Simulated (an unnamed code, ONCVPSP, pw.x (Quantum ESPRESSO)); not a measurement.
## What a changed setting does to a pw.x run (bcc V)

Potential: optimised norm-conserving Vanderbilt (ONCV), ONCVPSP 4.0.1.1 (patched build), PBEsol; core [Ne], reference 3s2 3p6 3d3 4s1; waves: 3s+4s: rc 1.85 bohr, ncon 4, nbas 8, qcut 5.6 1/bohr, 3 projectors, debl 0.8 Ha; 3p: rc 1.10 bohr, ncon 3, nbas 6, qcut 6.3 1/bohr, 1 projector; 3d: rc 2.25 bohr, ncon 5, nbas 9, qcut 8.5 1/bohr, 1 projector; local part: polynomial inside 1.10 bohr (lpopt 5, dvloc0 -0.5 Ha); core correction: Teter function, fcfact 4.5, rcfact 1.35.

The reference run (k-mesh 16³, cutoffs 105/420 Ry, Fermi–Dirac 0.01 Ry, mixing_beta 0.4, conv_thr 1e-9, no spin) gives 3.09 GPa at 12.922 Å³/atom, where all-electron LAPW gives 1.03 GPa. This run, with its own iteration cap, changes electron_maxstep to 6, a wrong or extreme entry chosen on purpose.

```
&control
  calculation='scf', prefix='x', pseudo_dir='./', outdir='./tmp', tstress=.true., disk_io='none'
/
&system
  ibrav=0, nat=1, ntyp=1, ecutwfc=105, ecutrho=420, nbnd=14,
  occupations='smearing', smearing='fd', degauss=0.01
/
&electrons
  conv_thr=1e-09, mixing_beta=0.4, electron_maxstep=6
/
ATOMIC_SPECIES
V 1.0 V.UPF
CELL_PARAMETERS angstrom
  -1.47827959 1.47827959 1.47827959
  1.47827959 -1.47827959 1.47827959
  1.47827959 1.47827959 -1.47827959
ATOMIC_POSITIONS crystal
V 0.0000 0.0000 0.0000
K_POINTS automatic
16 16 16 0 0 0
```

```bash
pw.x < V.scf.in > V.scf.out
```

Question: How does the run end?

Answer: It does not reach self-consistency within its iteration cap.

```
Message from routine setup:
     using ibrav=0 with symmetry is DISCOURAGED, use correct ibrav instead
     lattice parameter (alat)  =       4.8386  a.u.
     unit-cell volume          =      87.2020 (a.u.)^3
     number of electrons       =        13.00
     number of Kohn-Sham states=           14
     kinetic-energy cutoff     =     105.0000  Ry
     charge density cutoff     =     420.0000  Ry
     scf convergence threshold =      1.0E-09
     Exchange-correlation= PBESOL
     number of k points=   145  Fermi-Dirac smearing, width (Ry)=  0.0100
     iteration #  1     ecut=   105.00 Ry     beta= 0.40
     total energy              =    -146.70604361 Ry
     estimated scf accuracy    <       1.75069340 Ry
     iteration #  2     ecut=   105.00 Ry     beta= 0.40
     total energy              =    -146.92478593 Ry
     estimated scf accuracy    <       0.04128292 Ry
     iteration #  3     ecut=   105.00 Ry     beta= 0.40
     total energy              =    -146.93671015 Ry
     estimated scf accuracy    <       0.00160031 Ry
     iteration #  4     ecut=   105.00 Ry     beta= 0.40
     total energy              =    -146.93595447 Ry
     estimated scf accuracy    <       0.00519143 Ry
     iteration #  5     ecut=   105.00 Ry     beta= 0.40
     total energy              =    -146.93712430 Ry
     estimated scf accuracy    <       0.00001757 Ry
     iteration #  6     ecut=   105.00 Ry     beta= 0.40
     total energy              =    -146.93712902 Ry
     estimated scf accuracy    <       0.00000986 Ry
     convergence NOT achieved after   6 iterations: stopping
     Message from routine punch:
     Nothing written, as per user request (disk_io='none')
```

The run took about 15 s on one core of a shared host (Neoverse-V2, 96 threads, 742 GiB, load 26).

Quantum ESPRESSO was version 7.5.
